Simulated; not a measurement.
All numbers below come from DFT PBE, scalar-relativistic, plane waves, PAW. Settings: cutoff 420 eV, Γ-centred meshes spaced at most about 0.3 Å⁻¹, and about 0.25 Å⁻¹ or finer for metals (2π included), Gaussian smearing. Collinear spin in cells that started with moments and kept them past the coarse steps, no spin elsewhere.

Each of these unrelaxed guesses is relaxed in cell and atoms within its symmetry. A guess keeps its type if space group and coordination stay and the shape of the cell changes little (axis ratios within about 15 %, angles within 6°); the volume may change.

1. TiW3

```
Ti W
1.0
    -2.71800    2.71800    2.71800
     2.71800   -2.71800    2.71800
     2.71800    2.71800   -2.71800
Ti W
1 3
Direct
  0.00000 0.00000 0.00000
  0.00000 0.50000 0.50000
  0.50000 0.00000 0.50000
  0.50000 0.50000 0.00000
```

2. Ta2H3

```
Ta H
1.0
     2.20487   -2.86092    0.00000
     2.20487    2.86092    0.00000
     0.00000    0.00000    5.47329
Ta H
2 3
Direct
  0.00000 0.00000 0.50000
  0.50000 0.50000 0.50000
  0.00000 0.50000 0.00000
  0.50000 0.00000 0.00000
  0.50000 0.50000 0.00000
```

3. Lu4ZrO (collinear spin from parallel moments)

```
Lu Zr O
1.0
     0.00000    4.02124    4.02124
     4.02124    0.00000    4.02124
     4.02124    4.02124    0.00000
Lu Zr O
4 1 1
Direct
  0.87536 0.37488 0.37488
  0.37488 0.37488 0.37488
  0.37488 0.87536 0.37488
  0.37488 0.37488 0.87536
  0.75000 0.75000 0.75000
  0.00000 0.00000 0.00000
```

4. ZrIn2S2

```
Zr In S
1.0
     4.46847    0.00000    0.00000
    -2.23424    3.86981    0.00000
     0.00000    0.00000    7.42087
Zr In S
1 2 2
Direct
  0.00000 0.00000 0.00000
  0.33333 0.66667 0.25201
  0.66667 0.33333 0.74799
  0.33333 0.66667 0.63190
  0.66667 0.33333 0.36810
```

5. Ta2H3

```
Ta H
1.0
     2.55891    1.47739    2.11883
    -2.55891    1.47739    2.11883
     0.00000   -2.95478    2.11883
Ta H
2 3
Direct
  0.25404 0.25404 0.25404
  0.74596 0.74596 0.74596
  0.24521 0.75479 0.50000
  0.50000 0.24521 0.75479
  0.75479 0.50000 0.24521
```

Task: Which guesses survive the relaxation?

Result: Guesses 1, 3 and 5 keep their type. Symmetry leaves only the cell edge free in guess 1, so these can't change.

```
guess  kept  start group  end group  V start (Å³/atom)  V end  b/a and c/a, end over start  nearest neighbours start  nearest neighbours end
    1   yes        Im-3m      Im-3m               20.1   18.2                   1.00, 1.00                 Ti 6, W 6               Ti 6, W 6
    2    no         Cmmm     P4/mmm               13.8   10.1                            -               H 2/4, Ta 2            H 2, Ta 2/12
    3   yes        F-43m      F-43m               21.7   27.0                   1.00, 1.00         Lu 6, O 16, Zr 16       Lu 6, O 16, Zr 16
    4    no        P-3m1      P-3m1               25.7   24.4                   1.00, 1.90           In 4, S 4, Zr 6        In 12, S 3, Zr 6
    5   yes          R32        R32                9.6    8.8                   1.00, 0.98                 H 8, Ta 6               H 8, Ta 6
```

Neighbours count within 15 % of an atom's shortest distance; end groups are read at 0.02 Å (0.05 Å in metals).

These runs have no spin–orbit coupling, which can matter for Ta and W. A magnetic state wasn't ruled out in cells without spin, among them Ta2H3 P4/mmm, Ta2H3 R32. Another magnetic order may lie lower. Cells relaxed within their symmetry can be saddle points.

In counts of neighbours, a slash parts the counts of unlike sites.

Time and hardware: 5 of the runs behind this (PBE cell relaxation; inputs of 4 to 6 atoms) took 39 s to 12 min of wall time each (median 81 s), on one thread of Arm Neoverse V1 or Arm Neoverse V2. Launch command: `dft run input.yaml --threads 1 --pin off --max-ram 2560MiB --backend cpu --events-out ev --progress --plain --runs-dir out`. The hosts were shared, and the program was a development build.
